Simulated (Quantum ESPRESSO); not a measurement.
# SiC (Moissanite 3C): from the cell to the phonon bands, part 4 of 5

Wanted: phonon bands, density of states and zone-centre response of SiC (Moissanite 3C).

Quantum ESPRESSO 7.5; DFT PBE, scalar-relativistic, plane waves, PseudoDojo norm-conserving pseudopotentials.

So far. Step 9 (Modes with the sum rule): The rule moves no optical mode by more than 0.1 cm⁻¹. Step 13 (Modes along a direction of q (1 0 0)): The field moves one mode, from 777 to 945 cm⁻¹; the others stay.

## (16) Zone-centre response, volume × 0.97

File ph.in:

```
phonons
&INPUTPH
  prefix = 'x'
  outdir = './tmp'
  fildyn = 's.dyn'
  tr2_ph = 1.0d-18
  epsil  = .true.
/
0.000000000000 0.000000000000 0.000000000000
```

Launch:

```sh
OMP_NUM_THREADS=1 mpirun -n 4 ph.x -nk 4 -in ph.in > ph.out
```

The program printed:

```text
[banners, grids, parts of the stress and lines that vanish by symmetry left out]
[banner, memory and clock lines left out]
Program PHONON v.7.5

     ./tmp/x.save/

     IMPORTANT: XC functional enforced from input :
     Exchange-correlation= PBE
                           (   1   4   3   4   0   0   0)
     Any further DFT definition will be discarded
     Please, verify this is what you really want

     G-vector sticks info

     Reading collected, re-writing distributed wavefunctions in ./tmp/

     Number and degeneracy of irreps per q-point
       N         xq(1)         xq(2)         xq(3)   N irreps
       1   0.000000000   0.000000000   0.000000000       2
        3   3

     Calculation of q =    0.0000000   0.0000000   0.0000000

     phonons

     bravais-lattice index     =            2
     lattice parameter (alat)  =       8.1931  a.u.
     unit-cell volume          =     137.4956 (a.u.)^3
     number of atoms/cell      =            2
     number of atomic types    =            2
     kinetic-energy cut-off    =      90.0000  Ry
     charge density cut-off    =     360.0000  Ry
     convergence threshold     =      1.0E-18
     beta                      =       0.7000
     number of iterations used =            4
     Exchange-correlation= PBE
                           (   1   4   3   4   0   0   0)

     celldm(1)=    8.19313  celldm(2)=    0.00000  celldm(3)=    0.00000
     celldm(4)=    0.00000  celldm(5)=    0.00000  celldm(6)=    0.00000

     crystal axes: (cart. coord. in units of alat)
               a(1) = ( -0.5000  0.0000  0.5000 )
               a(2) = (  0.0000  0.5000  0.5000 )
               a(3) = ( -0.5000  0.5000  0.0000 )

     reciprocal axes: (cart. coord. in units 2 pi/alat)
               b(1) = ( -1.0000 -1.0000  1.0000 )
               b(2) = (  1.0000  1.0000  1.0000 )
               b(3) = ( -1.0000  1.0000 -1.0000 )

     Atoms inside the unit cell:

     Cartesian axes

     site n.  atom      mass           positions (alat units)
        1  Si     28.0850   tau(    1) = (    0.00000    0.00000    0.00000  )
        2  C      12.0110   tau(    2) = (   -0.25000    0.25000    0.25000  )

     Computing dynamical matrix for
                    q = (   0.0000000   0.0000000   0.0000000 )

     25 Sym.Ops. (with q -> -q+G )

     G cutoff =  612.1277  (  16049 G-vectors)     FFT grid: ( 36, 36, 36)
     number of k points=    72
                       cart. coord. in units 2pi/alat
        k(    1) = (   0.0000000   0.0000000   0.0000000), wk =   0.0011574
        k(    2) = (  -0.0833333   0.0833333  -0.0833333), wk =   0.0092593
        k(    3) = (  -0.1666667   0.1666667  -0.1666667), wk =   0.0092593
        [... further k-points left out ...]

     PseudoPot. # 1 for Si read from file:
     ./pseudo/Si.upf
     Pseudo is Norm-conserving + core correction, Zval =  4.0
     Using radial grid of 1510 points,  6 beta functions with:
                l(1) =   0
                l(2) =   0
                l(3) =   1
                l(4) =   1
                l(5) =   2
                l(6) =   2

     PseudoPot. # 2 for C  read from file:
     ./pseudo/C.upf
     Pseudo is Norm-conserving + core correction, Zval =  4.0
     Using radial grid of 1248 points,  4 beta functions with:
                l(1) =   0
                l(2) =   0
                l(3) =   1
                l(4) =   1

     Mode symmetry, T_d (-43m)  point group:

     Electric field:
     Dielectric constant
     Born effective charges as d Force / d E

     Atomic displacements:
     There are    2 irreducible representations

     Representation     1      3 modes -  To be done

     Representation     2      3 modes -  To be done

     Alpha used in Ewald sum =   2.8000

     Electric Fields Calculation

      iter #   1   av.it.:   6.5
      thresh= 1.000E-02 alpha_mix =  0.700 |ddv_scf|^2 =  3.415E-08

      iter #   2   av.it.:  11.5
      thresh= 1.848E-05 alpha_mix =  0.700 |ddv_scf|^2 =  7.941E-10

      iter #   3   av.it.:  11.4
      thresh= 2.818E-06 alpha_mix =  0.700 |ddv_scf|^2 =  7.241E-11

      iter #   4   av.it.:  11.4
      thresh= 8.509E-07 alpha_mix =  0.700 |ddv_scf|^2 =  6.509E-13

      iter #   5   av.it.:  11.5
      thresh= 8.068E-08 alpha_mix =  0.700 |ddv_scf|^2 =  3.539E-15

      iter #   6   av.it.:  11.6
      thresh= 5.949E-09 alpha_mix =  0.700 |ddv_scf|^2 =  8.010E-17

      iter #   7   av.it.:  11.6
      thresh= 8.950E-10 alpha_mix =  0.700 |ddv_scf|^2 =  9.703E-19

     End of electric fields calculation

          Dielectric constant in cartesian axis

          (       6.883730406       0.000000000       0.000000000 )
          (       0.000000000       6.883730406      -0.000000000 )
          (       0.000000000       0.000000000       6.883730406 )

          Effective charges (d Force / dE) in cartesian axis without acoustic sum rule applied (asr)

           atom    1  Si    Mean Z*:        2.71117
      Ex  (        2.71117        0.00000        0.00000 )
      Ey  (        0.00000        2.71117       -0.00000 )
      Ez  (        0.00000       -0.00000        2.71117 )
           atom    2  C     Mean Z*:       -2.71258
      Ex  (       -2.71258       -0.00000       -0.00000 )
      Ey  (       -0.00000       -2.71258       -0.00000 )
      Ez  (       -0.00000       -0.00000       -2.71258 )

          Effective charges Sum: Mean:       -0.00141
             -0.00141       -0.00000       -0.00000
             -0.00000       -0.00141       -0.00000
             -0.00000       -0.00000       -0.00141

          Effective charges (d Force / dE) in cartesian axis with asr applied:
           atom    1  Si    Mean Z*:        2.71188
      E*x (        2.71188        0.00000        0.00000 )
      E*y (        0.00000        2.71188        0.00000 )
      E*z (        0.00000        0.00000        2.71188 )
           atom    2  C     Mean Z*:       -2.71188
      E*x (       -2.71188       -0.00000       -0.00000 )
      E*y (       -0.00000       -2.71188       -0.00000 )
      E*z (       -0.00000       -0.00000       -2.71188 )

     Representation #   1 modes #   1   2   3

     Self-consistent Calculation

      iter #   1   av.it.:   7.2
      thresh= 1.000E-02 alpha_mix =  0.700 |ddv_scf|^2 =  2.057E-07

      iter #   2   av.it.:  11.8
      thresh= 4.535E-05 alpha_mix =  0.700 |ddv_scf|^2 =  2.016E-09

      iter #   3   av.it.:  11.8
      thresh= 4.490E-06 alpha_mix =  0.700 |ddv_scf|^2 =  6.931E-11

      iter #   4   av.it.:  11.8
      thresh= 8.325E-07 alpha_mix =  0.700 |ddv_scf|^2 =  3.425E-13

      iter #   5   av.it.:  11.2
      thresh= 5.852E-08 alpha_mix =  0.700 |ddv_scf|^2 =  7.456E-15

      iter #   6   av.it.:  11.7
      thresh= 8.635E-09 alpha_mix =  0.700 |ddv_scf|^2 =  5.697E-17

      iter #   7   av.it.:  11.3
      thresh= 7.548E-10 alpha_mix =  0.700 |ddv_scf|^2 =  1.190E-18

      iter #   8   av.it.:  11.1
      thresh= 1.091E-10 alpha_mix =  0.700 |ddv_scf|^2 =  2.567E-20

     End of self-consistent calculation

     Convergence has been achieved

     Representation #   2 modes #   4   5   6

     Self-consistent Calculation

      iter #   1   av.it.:   5.9
      thresh= 1.000E-02 alpha_mix =  0.700 |ddv_scf|^2 =  5.791E-09

      iter #   2   av.it.:  11.8
      thresh= 7.610E-06 alpha_mix =  0.700 |ddv_scf|^2 =  3.106E-10

      iter #   3   av.it.:  11.7
      thresh= 1.762E-06 alpha_mix =  0.700 |ddv_scf|^2 =  1.042E-11

      iter #   4   av.it.:  11.8
      thresh= 3.228E-07 alpha_mix =  0.700 |ddv_scf|^2 =  6.501E-14

      iter #   5   av.it.:  11.9
      thresh= 2.550E-08 alpha_mix =  0.700 |ddv_scf|^2 =  2.497E-15

      iter #   6   av.it.:  12.0
      thresh= 4.997E-09 alpha_mix =  0.700 |ddv_scf|^2 =  1.398E-17

      iter #   7   av.it.:  11.4
      thresh= 3.739E-10 alpha_mix =  0.700 |ddv_scf|^2 =  5.645E-19

     End of self-consistent calculation

     Convergence has been achieved

     Number of q in the star =    1
     List of q in the star:
          1   0.000000000   0.000000000   0.000000000

          Dielectric constant in cartesian axis

          (       6.883730406       0.000000000       0.000000000 )
          (       0.000000000       6.883730406      -0.000000000 )
          (       0.000000000       0.000000000       6.883730406 )

          Effective charges (d Force / dE) in cartesian axis without acoustic sum rule applied (asr)

           atom    1  Si    Mean Z*:        2.71117
      Ex  (        2.71117        0.00000        0.00000 )
      Ey  (        0.00000        2.71117       -0.00000 )
      Ez  (        0.00000       -0.00000        2.71117 )
           atom    2  C     Mean Z*:       -2.71258
      Ex  (       -2.71258       -0.00000       -0.00000 )
      Ey  (       -0.00000       -2.71258       -0.00000 )
      Ez  (       -0.00000       -0.00000       -2.71258 )

          Effective charges Sum: Mean:       -0.00141
             -0.00141       -0.00000       -0.00000
             -0.00000       -0.00141       -0.00000
             -0.00000       -0.00000       -0.00141

          Effective charges (d Force / dE) in cartesian axis with asr applied:
           atom    1  Si    Mean Z*:        2.71188
      E*x (        2.71188        0.00000        0.00000 )
      E*y (        0.00000        2.71188        0.00000 )
      E*z (        0.00000        0.00000        2.71188 )
           atom    2  C     Mean Z*:       -2.71188
      E*x (       -2.71188       -0.00000       -0.00000 )
      E*y (       -0.00000       -2.71188       -0.00000 )
      E*z (       -0.00000       -0.00000       -2.71188 )

     Diagonalizing the dynamical matrix

     q = (    0.000000000   0.000000000   0.000000000 )

 **************************************************************************
     freq (    1) =      -0.078426 [THz] =      -2.616020 [cm-1]
     freq (    2) =      -0.078426 [THz] =      -2.616020 [cm-1]
     freq (    3) =      -0.078426 [THz] =      -2.616020 [cm-1]
     freq (    4) =      24.103079 [THz] =     803.992182 [cm-1]
     freq (    5) =      24.103079 [THz] =     803.992182 [cm-1]
     freq (    6) =      24.103079 [THz] =     803.992182 [cm-1]
 **************************************************************************

     Mode symmetry, T_d (-43m)  point group:

     freq (   1-   3) =         -2.6  [cm-1]   --> T_2  G_15 P_4   I+R
     freq (   4-   6) =        804.0  [cm-1]   --> T_2  G_15 P_4   I+R
```

The job ended after 66 s (4 MPI ranks of Arm Neoverse V1, shared host).

Numbers from this step:

```
miss of the charge sum rule                                       : 0.001410 e
largest acoustic frequency at the zone centre before the sum rule : -2.62 cm⁻¹
highest optical zone-centre mode (no LO-TO term)                  : 804.0 cm⁻¹
lowest optical zone-centre mode                                   : 804.0 cm⁻¹
mean high-frequency dielectric constant                           : 6.884
largest Born charge in size (third of the trace)                  : 2.713 e
```

Born charge (rows field, columns displacement), before the sum rule (e), principal values of the symmetric part by kind of site:

```csv
atom,atoms with these values,low,middle,high,mean
Si1,1,2.71,2.71,2.71,2.71
C2,1,-2.71,-2.71,-2.71,-2.71
```

In full for Si1:

```
2.71 0.00 0.00
0.00 2.71 0.00
0.00 0.00 2.71
```

High-frequency dielectric tensor:

```
6.88 0.00 0.00
0.00 6.88 0.00
0.00 0.00 6.88
```

The highest optical mode without the LO-TO term lies at 804.0 cm⁻¹.

## (17) Self-consistent run for the response, volume × 1.03

File scf.in:

```
&CONTROL
  calculation = 'scf'
  prefix      = 'x'
  outdir      = './tmp'
  pseudo_dir  = './pseudo'
  tprnfor     = .true.
  tstress     = .true.
/
&SYSTEM
  ibrav       = 2
  celldm(1)   = 8.35868839
  nat         = 2
  ntyp        = 2
  ecutwfc     = 90.0
  occupations = 'fixed'
  nbnd        = 6
/
&ELECTRONS
  conv_thr         = 1.0d-12
  mixing_beta      = 0.7
  electron_maxstep = 100
/
ATOMIC_SPECIES
 Si     28.0850  Si.upf
 C      12.0110  C.upf
ATOMIC_POSITIONS crystal
 Si     0.000000000   0.000000000   0.000000000
 C      0.250000000   0.250000000   0.250000000
K_POINTS automatic
 12 12 12 0 0 0
```

Launch:

```sh
OMP_NUM_THREADS=1 mpirun -n 4 pw.x -nk 4 -in scf.in > scf.out
```

The program printed:

```text
[banners, grids, parts of the stress and lines that vanish by symmetry left out]
[banner, memory and clock lines left out]
Program PWSCF v.7.5

[...]
kinetic-energy cutoff     =      90.0000  Ry
     charge density cutoff     =     360.0000  Ry
     scf convergence threshold =      1.0E-12
[...]
Exchange-correlation= PBE
                           (   1   4   3   4   0   0   0)
[...]
24 Sym. Ops. (no inversion) found
[...]
number of k points=    72
[...]
c_bands:  1 eigenvalues not converged
[...]
End of self-consistent calculation
[...]
highest occupied, lowest unoccupied level (ev):     8.9428   10.3442
!    total energy              =     -20.53948843 Ry
[...]
convergence has been achieved in  19 iterations
[...]
atom    1 type  1   force =     0.00000000    0.00000000    0.00000000
     atom    2 type  2   force =     0.00000000   -0.00000000    0.00000000
     Total force =     0.000000     Total SCF correction =     0.000000
[...]
total   stress  (Ry/bohr**3)                   (kbar)     P=      -59.02
[...]
XML data file, charge density, pseudopotentials, collected wavefunctions
```

It took 8.5 s on 4 MPI ranks; 34 s of CPU time.

Read from the output:

- volume per atom: 10.82 Å³
- pressure: -5.902 GPa
- gap on the k-mesh: 1.401 eV

[end of part 4 of 5]

[Host names and launcher messages were left out of these logs when they were recorded.]

[Logs are printed without paths, hosts, clocks, repeated set-up lines and the standing remarks that a program may print on its own settings, such as how far it seeks lower states.]

[Hosts, paths, dates, database ids (printed as entryN), source tags and the programs' standing remarks are cut or masked in the printed files.]
